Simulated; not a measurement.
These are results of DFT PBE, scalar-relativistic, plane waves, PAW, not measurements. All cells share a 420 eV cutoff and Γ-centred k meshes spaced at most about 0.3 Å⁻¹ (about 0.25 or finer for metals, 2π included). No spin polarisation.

These are static total energies at zero pressure.

Question: Order these relaxed structures of Zn2S by energy, lowest first, with the energy over the lowest of them.
A.

```
CELL_PARAMETERS angstrom
0.00000 3.09108 3.09108
3.09108 0.00000 3.09108
3.09108 3.09108 0.00000
ATOMIC_POSITIONS crystal
Zn 0.25000 0.25000 0.25000
Zn 0.75000 0.75000 0.75000
S 0.50000 0.50000 0.50000
```

B.

```
CELL_PARAMETERS angstrom
4.20244 0.00000 0.00000
-2.10122 3.63942 0.00000
0.00000 0.00000 3.57199
ATOMIC_POSITIONS crystal
Zn 0.33333 0.66667 0.50000
Zn 0.66667 0.33333 0.50000
S 0.00000 0.00000 0.00000
```

Answer: A (0 meV/atom), B (149 meV/atom). Forms: A anti-fluorite type, Fm-3m; B AlB2 type, P6/mmm. Counting S atoms around Zn (those within 1.25 times the shortest such distance or 1.15 times the sum of covalent radii; the shortest distance is added where it is long for a bond): A has Zn 4; B has Zn 6 from 3.0 Å. Both come from invented guesses. The lowest form computed isn't among them: it has space group P3_121 (No. 152), 26.9 Å³/atom and lies 0.37 eV/atom below the best shown. Even the lowest of the cells shown lies +0.14 eV/atom against the elements.

Cells relaxed within their symmetry can be saddle points. Some types were kept out of the candidates beforehand, so the set may lack a known form.
